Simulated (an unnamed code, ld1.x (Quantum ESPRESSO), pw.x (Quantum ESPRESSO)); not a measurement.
Equation-of-state test of one RRKJ potential (tin (Sn))

| Quantity | Value |
| --- | --- |
| Element | Sn (Z = 50) |
| Generator | ld1.x (Quantum ESPRESSO) 7.5 |
| Type | norm-conserving RRKJ (Kleinman–Bylander form) |
| Functional | PBE |
| Relativity | scalar-relativistic |
| Frozen core | [Kr] |
| Valence charge | 14 |
| Reference configuration | 4d10 5s1.75 5p2.25 |
| Partial waves | 5s (bound): rc 2.05 bohr; 4d (bound): rc 1.35 bohr; 5p (bound): rc 2.40 bohr |
| Local potential | the p channel |
| Core correction | Bessel-smoothed model core inside 0.85 bohr |
| rho0 | 0.001 |

Crystal test: bcc Sn in pw.x 7.5, no spin, 12³ k-points, Fermi–Dirac smearing 0.01 Ry, cutoffs 110/440 Ry. The reference is all-electron LAPW (unnamed code) with the same functional, mesh and smearing; V0 and B0 come from Birch–Murnaghan fits to the pressures at five volumes. Errors are pseudo minus all-electron; Δ is the rms difference of the E(V) curves that follow from these fits, minima aligned, over ±6 % about the mean V0. Mesh and smearing are coarse, so the numbers serve the comparison and aren't converged zero-temperature values; the lattice is a test structure that the element need not adopt.

All-electron: a0 = 3.809 Å (V0 = 27.63 Å³/atom), B0 = 46.7 GPa.

**Question.** How far does the potential miss the all-electron equation of state?

**Answer.** mean pressure error (GPa): +2.20; a0 (Å): 3.865; a0 error (%): +1.48; B0 error (%): -2.8; Δ (meV/atom): 12.6. This is a poor potential for the solid. Atomic configuration tests: 1 of 7 tests not solved or not reliable.

```
V (Å³/atom)  P all-electron (GPa)  P pseudo (GPa)
     26.399                  2.38            5.06
     27.093                  0.96            3.37
     27.788                 -0.26            1.91
     28.483                 -1.32            0.64
     29.177                 -2.23           -0.46
```

**Question.** At the middle volume, how do free energy and pressure move when the wave cutoff is lowered (ecutrho kept at four times it)?

**Answer.**

```
cutoff (Ry)  shift of F (meV/atom)  shift of P (GPa)
         50               +14428.5           -360.79
         66                +1372.4            -58.55
         88                   +9.3             -0.95
```

The run at the middle volume (72 k-points, 6 iterations) took about 46 s on one core of a shared host (Neoverse-V1, 32 threads, 247 GiB, load 13).
